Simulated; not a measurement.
The elements of this relaxed trial crystal are hidden behind letters.

```
lattice vectors (Å)
   3.9125   -2.8421    0.0000
   3.9125    2.8421    0.0000
   0.0000    0.0000    9.9394
fractional positions
X 0.0377 0.9623 0.3808
X 0.0377 0.9623 0.1192
X 0.9623 0.0377 0.6192
X 0.9623 0.0377 0.8808
X 0.4212 0.9562 0.7500
X 0.0438 0.5788 0.7500
X 0.9562 0.4212 0.2500
X 0.5788 0.0438 0.2500
Z 0.6778 0.6778 0.5000
Z 0.6778 0.6778 0.0000
Z 0.3222 0.3222 0.5000
Z 0.3222 0.3222 0.0000
Q 0.3991 0.6009 0.2500
Q 0.6009 0.3991 0.7500
```

All numbers below come from an electronic-structure code, DFT PBE, scalar-relativistic, plane waves, PAW. Plane waves to 420 eV, an 8×8×4 mesh through Γ for the 14-atom cell and 0.10 eV Gaussian smearing; no spin polarisation.

* Space group: Cmcm (No. 63)
* Conventional cell: a = 7.825 Å, b = 5.684 Å, c = 9.939 Å
* Volume per atom: 15.79 Å³
* Density: 5.39 g/cm³
* Formation energy: +0.14 eV/atom
* Gap on the 8×8×4 mesh of the 14-atom cell: 0 eV (a metal)

Energies are uncorrected and count from the elements' standard states at the same level.

Task: X is a p-block element of period 3, Z is a p-block element of period 4 and Q is a d-block element of period 5. Which elements are they?

Result: X = Si, Z = Ge, Q = Ru, so the formula is Si4Ge2Ru. Density times volume gives a mean mass of 5.39 × 15.79/1.6605 = 51.3 u per atom, and this set has 51.2 u. Si on its first site is surrounded by 4 Si at 2.41–2.60 Å, 1 Ru at 2.43 Å, 2 Ge at 2.79 Å, 2 Si at 3.05 Å, 2 Ge at 3.20 Å and 2 Ge at 3.56 Å; Ge has 1 Ge at 2.78 Å, 6 Si at 2.79–3.00 Å, 2 Ru at 2.91 Å, 2 Ge at 3.06 Å, 2 Si at 3.20 Å and 2 Si at 3.56 Å; Ru is surrounded by 6 Si at 2.43–2.56 Å and 4 Ge at 2.91 Å; 1 more site not described. Other sets within the hints have nearly the same mass, so mass alone doesn't settle it; this one was computed.

Symmetry constrained the relaxation, so the result can be a saddle point. Another cell of the same search, in P2_1/m, lies 116 meV/atom lower, so this cell isn't the stable form at this level.

Wall time of the runs with 14 atoms in the input, where recorded: PBE single point, 53 s; PBE cell relaxation (3 runs), 77 s to 8.6 min each. They ran on one thread of Arm Neoverse V2. Launch command: `dft run input.yaml --threads 1 --pin off --max-ram 2560MiB --backend cpu --events-out ev --progress --plain --runs-dir out`. Each time covers all that its run computed. The hosts were shared, and the program was a development build.
